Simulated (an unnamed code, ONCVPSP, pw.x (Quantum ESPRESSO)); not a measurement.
## What a changed setting does to a pw.x run (fcc Al)

Potential: optimised norm-conserving Vanderbilt (ONCV), ONCVPSP 4.0.1.1 (patched build), PBEsol; core [Ne], reference 3s2 3p1; waves: 3s: rc 2.00 bohr, ncon 3, nbas 7, qcut 4.1 1/bohr, 3 projectors, debl 1.7 Ha; 3p: rc 2.00 bohr, ncon 5, nbas 9, qcut 4.9 1/bohr, 1 projector; d scattering state at 0.25 Ha: rc 1.75 bohr, ncon 3, nbas 6, qcut 4.8 1/bohr, 2 projectors, debl 2.3 Ha; local part: polynomial inside 1.30 bohr (lpopt 4, dvloc0 0 Ha); core correction: none.

The reference run (k-mesh 14³, cutoffs 35/140 Ry, Fermi–Dirac 0.01 Ry, mixing_beta 0.4, conv_thr 1e-9, no spin) gives -0.18 GPa at 16.207 Å³/atom, where all-electron LAPW gives -0.16 GPa. This run, with its own iteration cap, changes electron_maxstep to 2, a wrong or extreme entry chosen on purpose.

```
&control
  calculation='scf', prefix='x', pseudo_dir='./', outdir='./tmp', tstress=.true., disk_io='none'
/
&system
  ibrav=0, nat=1, ntyp=1, ecutwfc=35, ecutrho=140, nbnd=8,
  occupations='smearing', smearing='fd', degauss=0.01
/
&electrons
  conv_thr=1e-09, mixing_beta=0.4, electron_maxstep=2
/
ATOMIC_SPECIES
Al 1.0 Al.UPF
CELL_PARAMETERS angstrom
  0.00000000 2.00858807 2.00858807
  2.00858807 0.00000000 2.00858807
  2.00858807 2.00858807 0.00000000
ATOMIC_POSITIONS crystal
Al 0.0000 0.0000 0.0000
K_POINTS automatic
14 14 14 0 0 0
```

```bash
pw.x < Al.scf.in > Al.scf.out
```

How does the run end?

It does not reach self-consistency within its iteration cap.

```
Message from routine setup:
     using ibrav=0 with symmetry is DISCOURAGED, use correct ibrav instead
     lattice parameter (alat)  =       5.3679  a.u.
     unit-cell volume          =     109.3703 (a.u.)^3
     number of electrons       =         3.00
     number of Kohn-Sham states=            8
     kinetic-energy cutoff     =      35.0000  Ry
     charge density cutoff     =     140.0000  Ry
     scf convergence threshold =      1.0E-09
     Exchange-correlation= PBESOL
     number of k points=   104  Fermi-Dirac smearing, width (Ry)=  0.0100
     iteration #  1     ecut=    35.00 Ry     beta= 0.40
     total energy              =      -4.16534723 Ry
     estimated scf accuracy    <       0.00553178 Ry
     iteration #  2     ecut=    35.00 Ry     beta= 0.40
     total energy              =      -4.16510099 Ry
     estimated scf accuracy    <       0.00186045 Ry
     convergence NOT achieved after   2 iterations: stopping
     Message from routine punch:
     Nothing written, as per user request (disk_io='none')
```

The run took about 4 s on one core of a shared host (Neoverse-N1, 64 threads, 124 GiB, load 56).

Quantum ESPRESSO was version 7.5.
